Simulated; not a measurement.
A run of the program:

Contents of input.yaml:

```yaml
crystal:
  lattice:
    - [3.58633, 0.0, 0.0]
    - [0.0, 3.58633, 0.0]
    - [0.0, 0.0, 2.80932]
  atoms:
    - { symbol: Ti, position: [0.0, 0.0, 0.0] }
    - { symbol: As, position: [0.5, 0.5, 0.0] }
hamiltonian:
  xc: pbe0
  pseudopotentials: { kind: paw }
kpoints:
  mp_grid: { grid: [4, 4, 5] }
scf:
  occupations: { method: fermi_dirac, width: 0.05 }
output:
  forces: true
  stress: true
  eigenvalues: true
relax:
  f_tol: 0.01
  max_steps: 40
  cell: { stress_tol: 0.05 }
```

Potentials or basis: built-in PAW.

The run is started by

```bash
$ dft run input.yaml --threads 2 --pin off --max-ram 5632MiB --backend cpu --events-out ev --progress --plain --runs-dir out
```

Hardware: 2 threads of Arm Neoverse V1 (shared host).

Task: Estimate the wall time of this run.

Result: It took 68 s on 2 threads of Arm Neoverse V1 (shared host), peak memory 0.84 GiB. Counts: scf iterations 130, plane waves 733, k points 18, bands 18, ion steps 6.
